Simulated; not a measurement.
**InSe: the cell at several levels of theory**

One table from this session's results is given with a row withheld; the runs are named, their logs left out.

Code: an electronic-structure code. PAW datasets, plane waves, zero pressure. (Calculated; spin-unpolarised; the phase may be known or hypothetical.)

## The structure to begin with

In-plane lattice: a = 4.030 Å, b = 4.030 Å, γ = 120.0°; thickness between the outer nuclei 4.98 Å. Around In lie 3 Se at 2.56 Å and 1 In at 2.84 Å; around Se lie 3 In at 2.56 Å.

As a file:

```xyz
4
Lattice="4.0301 0.0000 0.0000 -2.0151 3.4902 0.0000 0.0000 0.0000 22.0000" Properties=species:S:1:pos:R:3 pbc="T T F"
In    0.0000    2.3268   12.4200
In    0.0000    2.3268    9.5800
Se    2.0151    1.1634   13.4913
Se    2.0151    1.1634    8.5087
```
The sheet repeats along a and b alone.

Set-up of the first run:

File input.yaml:

```yaml
crystal:
  lattice:
    - [4.030106, 0.0, 0.0]
    - [-2.015053, 3.4901741759, 0.0]
    - [0.0, 0.0, 22.0]
  atoms:
    - { symbol: In, position: [0.3333333333, 0.6666666667, 0.5645454545] }
    - { symbol: In, position: [0.3333333333, 0.6666666667, 0.4354545455] }
    - { symbol: Se, position: [0.6666666667, 0.3333333333, 0.6132406364] }
    - { symbol: Se, position: [0.6666666667, 0.3333333333, 0.3867593636] }
  periodic: [true, true, false]
kpoints:
  mp_grid: { grid: [6, 6, 1] }
hamiltonian:
  xc: pbe
scf:
  occupations: { method: fermi_dirac, width: 0.02 }
relax:
  f_tol: 0.005
  cell: {}
```

Steps of the session up to this table: PBE: cell and atoms; r2SCAN: cell and atoms; Relaxing with PBEsol; Relaxing with LDA; HSE06: cell and atoms.

One table of the session follows, with a row left open; its other results are not shown here.

```
 level  a (Å)  area (Å²/atom)
   PBE  4.085           3.613
r2SCAN      ?               ?
PBEsol  3.998           3.461
   LDA  3.954           3.385
 HSE06  4.039           3.532
```

**Question.** Estimate the row for r2SCAN.

**Answer.** a (Å): 4.037; area (Å²/atom): 3.529. In the column «a (Å)» it lies between PBEsol (3.998) and HSE06 (4.039).

In words: From the start to the first minimum the area moved by +2.8 %. The area runs from LDA (least) to PBE (most), a spread of 6.8 %, or 3.3 % in length if all axes shared it alike.

To keep in mind: Warnings in the runs' records: band table not solved further, slab cell height set, xc potential rough in thin density.

Wall times with 4 atoms in the input: PBE relaxation, 29 s; LDA relaxation, 34 s; r2SCAN relaxation, 39 s; PBEsol relaxation, 42 s; HSE06 relaxation, 2.7 min. They ran on one NVIDIA H100 GPU, with 2 threads of AMD EPYC 7R13 (Zen 3). This isn't a like-for-like benchmark. The hosts were shared, and the program was a development build.
